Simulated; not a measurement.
Two free-standing sheets computed with an electronic-structure code: TiGe₂N₄ (MoSi2N4-type monolayer, relaxed with r2SCAN, a = 3.047 Å); ZrO₂ (2H monolayer, relaxed with r2SCAN, a = 3.131 Å). Levels count from the vacuum; they are Kohn-Sham or hybrid levels of free sheets, without interface dipoles, strain from stacking or quasiparticle shifts. The cells were built from prototypes, so some may not be known phases; spin polarisation is off.

| level | TiGe₂N₄ valence top (eV) | TiGe₂N₄ conduction bottom (eV) | ZrO₂ valence top (eV) | ZrO₂ conduction bottom (eV) |
| --- | --- | --- | --- | --- |
| PBE | -6.05 | -5.24 | -8.06 | -6.34 |
| r2SCAN | -6.37 | -5.26 | -8.48 | -6.35 |
| HSE06 | -6.88 | -5.03 | -9.30 | -6.14 |
| PBE0 | -7.25 | -4.69 | -9.70 | -5.79 |

(1) Work out the band offsets of the pair with HSE06.

(2) Which type of alignment is that, and where do carriers collect?

(3) What is the lattice mismatch?

(4) Do the edges of ZrO₂ straddle the water redox levels at pH 0, −4.44 and −5.67 eV?

Answers

(1) Valence offset: -6.88 − (-9.30) = 2.42 eV, with TiGe₂N₄ on top. Conduction offset: |-5.03 − (-6.14)| = 1.11 eV, with ZrO₂ lower.

(2) Type II: holes collect in TiGe₂N₄ and electrons in ZrO₂, across an interlayer gap of -6.14 − (-6.88) = 0.74 eV. The levels disagree: PBE type III, r2SCAN type II, HSE06 type II, PBE0 type II.

(3) (3.131 − 3.047)/3.047 = +2.8 %, so a stack forms a moiré pattern or strains both layers.

(4) The conduction bottom, -6.14 eV, lies 1.70 eV below H⁺/H₂, and the valence top, -9.30 eV, 3.63 eV below O₂/H₂O: no.

The runs are scalar-relativistic, without spin-orbit coupling.

Where an edge lies off the special points, it is a point of the mesh or the k point where a search put PBE's edge or least direct gap, reused for the other functionals, whose own edges may lie a little apart; PBE's own value is read along its path and can be a few hundredths of an eV high.

The meshes of the hybrids are coarse, so their gaps aren't converged to the digits shown.

For some runs the program warns that the potential is rough where the density is thin, which bears on empty states near the vacuum.

Cost: 12 timed runs behind this (inputs of 3 to 7 atoms) took 4.8 s to 1.7 min of wall time each (median 17 s), on 2 to 4 threads of AMD EPYC 7R13 (Zen 3) or Arm Neoverse V2, plus one NVIDIA H100 GPU for 4 of the runs. For example: PBE band structure (2 runs), 4.8 to 5.7 s each on 2 to 4 threads; HSE06 single point (2 runs), 25 s to 1.7 min each on 2 to 4 threads, plus one NVIDIA H100 GPU for one of the runs. Launch command of the longest: `dft run input.yaml --threads 4 --pin off --max-ram 5529MiB --backend cpu --events-out ev --progress --plain --runs-dir out`. This isn't a like-for-like benchmark. The hosts were shared, so the times are rough. The program was a development build.
